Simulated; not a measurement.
Structure: La₄Lu₂O₉ on the sites of the B-type structure (relaxed group C2/m), at its r2SCAN minimum. Space group C2/m (No. 12), monoclinic; conventional cell a = 13.690 Å, b = 3.841 Å, c = 8.943 Å, β = 103.5°, 15.24 Å³ an atom. La is surrounded by 7 O at 2.36–2.73 Å; La is surrounded by 7 O at 2.34–2.64 Å; Lu is surrounded by 7 O at 2.11–2.76 Å; O is surrounded by 4 La at 2.52–2.73 Å and 2 Lu at 2.76 Å; O is surrounded by 3 Lu at 2.19–2.26 Å and 1 La at 2.45 Å; O is surrounded by 1 Lu at 2.11 Å and 3 La at 2.38–2.53 Å; O is surrounded by 4 La at 2.34–2.38 Å; O is surrounded by 4 La at 2.64 Å and 2 Lu at 2.71 Å.

```cif
data_structure
_symmetry_space_group_name_H-M 'C2/m'
_symmetry_Int_Tables_number 12
_cell_length_a 13.6899
_cell_length_b 3.8410
_cell_length_c 8.9428
_cell_angle_alpha 90.000
_cell_angle_beta 103.484
_cell_angle_gamma 90.000
_cell_volume 457.28
loop_
_atom_site_label
_atom_site_type_symbol
_atom_site_symmetry_multiplicity
_atom_site_Wyckoff_symbol
_atom_site_fract_x
_atom_site_fract_y
_atom_site_fract_z
_atom_site_occupancy
La1 La 4 i 0.64329 0.00000 0.52389 1
La2 La 4 i 0.52488 0.50000 0.81028 1
Lu1 Lu 4 i 0.69962 0.00000 0.12889 1
O1 O 4 i 0.65826 0.50000 0.32785 1
O2 O 4 i 0.81828 0.00000 0.99127 1
O3 O 4 i 0.82738 0.00000 0.31409 1
O4 O 4 i 0.98763 0.50000 0.34195 1
O5 O 2 b 0.00000 0.50000 0.00000 1
```

3 runs of a PAW code on this cell differ in the functional (and in the settings that go with it). Levels are in eV from each run's valence top; v1 is the last filled band, c1 the first empty one.

Run A, mean stress -0.5 GPa (compression positive):

| point | v4 | v3 | v2 | v1 | c1 | c2 |
| --- | --- | --- | --- | --- | --- | --- |
| Γ | -0.33 | -0.26 | -0.06 | -0.01 | 5.74 | 5.96 |
| C | -0.32 | -0.25 | -0.19 | -0.12 | 5.64 | 6.04 |
| Y₂ | -0.41 | -0.32 | -0.26 | -0.09 | 5.48 | 6.50 |
| M₂ | -0.50 | -0.33 | -0.31 | -0.23 | 5.93 | 6.12 |
| D | -0.37 | -0.27 | -0.23 | -0.07 | 5.78 | 5.90 |
| A | -0.33 | -0.17 | -0.09 | -0.09 | 6.05 | 6.25 |

Run B, mean stress -0.4 GPa (compression positive):

| point | v4 | v3 | v2 | v1 | c1 | c2 |
| --- | --- | --- | --- | --- | --- | --- |
| Γ | -0.33 | -0.26 | -0.06 | 0.00 | 6.49 | 6.69 |
| C | -0.33 | -0.26 | -0.19 | -0.12 | 6.39 | 6.80 |
| Y₂ | -0.41 | -0.33 | -0.26 | -0.09 | 6.23 | 7.26 |
| M₂ | -0.50 | -0.33 | -0.31 | -0.23 | 6.69 | 6.87 |
| D | -0.38 | -0.27 | -0.23 | -0.07 | 6.53 | 6.66 |
| A | -0.33 | -0.17 | -0.09 | -0.09 | 6.80 | 7.01 |

Run C, mean stress 0.0 GPa (compression positive):

| point | v4 | v3 | v2 | v1 | c1 | c2 |
| --- | --- | --- | --- | --- | --- | --- |
| Γ | -0.32 | -0.22 | -0.02 | -0.01 | 4.62 | 4.93 |
| C | -0.28 | -0.23 | -0.16 | -0.12 | 4.53 | 4.89 |
| Y₂ | -0.36 | -0.28 | -0.24 | -0.08 | 4.40 | 5.19 |
| M₂ | -0.48 | -0.31 | -0.28 | -0.17 | 4.80 | 4.92 |
| D | -0.32 | -0.23 | -0.20 | -0.07 | 4.63 | 4.81 |
| A | -0.32 | -0.15 | -0.08 | -0.06 | 4.91 | 4.99 |

Question: Match the runs to r2SCAN, HSE06, PBE0.

Answer: A is HSE06, B is PBE0, C is r2SCAN. In order of the gap: r2SCAN 4.36, HSE06 5.46, PBE0 6.20 eV. The stress vanishes for r2SCAN, which relaxed the cell.

These are computed values for a spin-unpolarised cell that may be hypothetical; none is a measurement.

Spin-orbit coupling is left out.

The stress of a hybrid is loosely converged in these runs.

The meshes of the hybrids are coarse, so their gaps aren't converged to the digits shown.

Wall times with 15 atoms in the input: r2SCAN single point, 20 s; PBE band structure, 31 s; r2SCAN relaxation, 79 s; PBE0 single point, 2.6 min; HSE06 single point, 4.2 min; PBE relaxation, 5 min. They ran on one NVIDIA H100 GPU, with 2 threads of AMD EPYC 7R13 (Zen 3). The times give a sense of scale, and aren't a controlled comparison. The hosts were shared, so the times are rough. The program was a development build.
